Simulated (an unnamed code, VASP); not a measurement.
# One calculation of TlCl, two programs

The input INCAR:

```
PREC     = Accurate       # precision mode
ENCUT    = 520            # plane-wave cutoff, eV
EDIFF    = 1E-7           # SCF threshold, eV
ISMEAR   = -1             # smearing method
SIGMA    = 0.02           # smearing width, eV
LREAL    = F              # projectors in reciprocal space
LASPH    = T              # aspherical terms in the spheres
NELM     = 100            # most SCF steps
ALGO     = Fast           # electronic algorithm
ISIF     = 2              # what is computed and relaxed
LWAVE    = F              # write WAVECAR
LCHARG   = F              # write CHGCAR
GGA      = PE             # functional
NBANDS   = 17             # bands
```

File KPOINTS:

```
Automatic mesh
0
Gamma
  6 6 6
```

File POSCAR:

```
TlCl
1.0
    3.8388256296     -0.0119003595      0.0000000000
   -0.0119003595      3.8388256296      0.0000000000
    0.0000000000      0.0000000000      3.8388256296
Tl Cl
1 1
Direct
    0.0000000000      0.0000000000      0.0000000000
    0.5000000000      0.5000000000      0.5000000000
```

Input for the unnamed code:

```yaml
crystal:
  lattice:
    - [3.8388256296, -0.0119003595, 0.0]
    - [-0.0119003595, 3.8388256296, 0.0]
    - [0.0, 0.0, 3.8388256296]
  atoms:
    - { symbol: Tl, position: [0.0, 0.0, 0.0] }
    - { symbol: Cl, position: [0.5, 0.5, 0.5] }
kpoints:
  mp_grid: { grid: [6, 6, 6] }
  band_path:
    path: [[0.0, 0.0, 0.0], [0.0, 0.5, 0.0], [0.5, 0.5, 0.0], [0.5, 0.5, 0.5]]
    npoints: 1
hamiltonian:
  xc: pbe
scf:
  occupations: { method: fermi_dirac, width: 0.02 }
  n_extra_bands: 4
output:
  forces: true
  stress: true
  eigenvalues: true
```

Change from the starting cell: shear_xy strain -0.6%.

Alike in both runs: task single point; functional PBE; k mesh 6 × 6 × 6; occupations fermi-dirac, width 0.02 eV; no spin polarisation.

|  | VASP | unnamed code |
| --- | --- | --- |
| version | VASP 6.6.1 | unnamed code |
| potentials or method | VASP PAW PBE potentials, release 64 (Tl_d, Cl) | plane waves, PAW |
| plane-wave cutoff (eV) | 520 | 420 |
| valence electrons in the cell | 20 | 20 |

The unnamed code gave:

| Quantity | Value |
| --- | --- |
| gap on the k mesh at the Fermi level (eV) | 2.08 |
| pressure (GPa) | 1.2 |
| largest component of the traceless stress (GPa) | 0.05 |

What did VASP give for the same quantities?

gap on the k mesh at the Fermi level (eV): 2.09; pressure (GPa): 1.1; largest component of the traceless stress (GPa): 0.05.

The functional is the same, so the differences come from potentials, cutoffs and numerics.

Caveats: spin-orbit coupling is left out, which as a rule narrows the gap of such compounds by several tenths of an eV. A k mesh can miss the band edges.
